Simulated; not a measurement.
# What a trial cell of HgPt relaxes into

Level of theory: DFT PBE, scalar-relativistic, plane waves, PAW. Cutoff 420 eV, Γ-centred k mesh, Gaussian smearing, no spin polarisation in the final step.

HgPt was placed on the zinc blende structure type (F-43m, No. 216), with Hg in place of Zn, Pt in place of S, at a guessed volume.

```xyz
2
Lattice="0.0000 2.6139 2.6139 2.6139 0.0000 2.6139 2.6139 2.6139 0.0000" Properties=species:S:1:pos:R:3 pbc="T T T"
Hg    0.0000    0.0000    0.0000
Pt    3.9209    3.9209    3.9209
```

Cell and atoms relax at zero pressure; the relaxation can't lower the symmetry of the start. After a coarse first stage the cell is made exact in the group found at 0.06 Å.

Energies over the elements count from the elements' standard structures at the same level, with no empirical corrections.

Q: Which crystal results?

A: It keeps F-43m (No. 216). The result has the zinc blende structure. Conventional cell: a = 6.162 Å. Hg has 4 Pt at 2.67 Å; Pt has 4 Hg at 2.67 Å.

```cif
data_structure
_symmetry_space_group_name_H-M 'F-43m'
_symmetry_Int_Tables_number 216
_cell_length_a 6.1621
_cell_length_b 6.1621
_cell_length_c 6.1621
_cell_angle_alpha 90.000
_cell_angle_beta 90.000
_cell_angle_gamma 90.000
_cell_volume 233.98
loop_
_atom_site_label
_atom_site_type_symbol
_atom_site_symmetry_multiplicity
_atom_site_Wyckoff_symbol
_atom_site_fract_x
_atom_site_fract_y
_atom_site_fract_z
_atom_site_occupancy
Hg1 Hg 4 a 0.00000 0.00000 0.00000 1
Pt1 Pt 4 c 0.25000 0.25000 0.25000 1
```

Q: What are its volume, energy, density and gap?

A: The volume per atom is 29.25 Å³. The density is 11.23 g/cm³, the energy over the elements is 0.79 eV/atom and the gap on the 16×16×16 mesh is 0 eV (a metal).

The final run used a 16×16×16 mesh on its 2-atom cell and 0.10 eV smearing. The k mesh leaves about 4 meV/atom of noise in metals. Spin–orbit coupling is left out. A structure relaxed within its symmetry needn't be a true minimum.

Cost: 3 runs of about 2 core-minutes in all, on Intel Xeon Platinum 8259CL (Skylake/Cascade Lake) (shared hosts).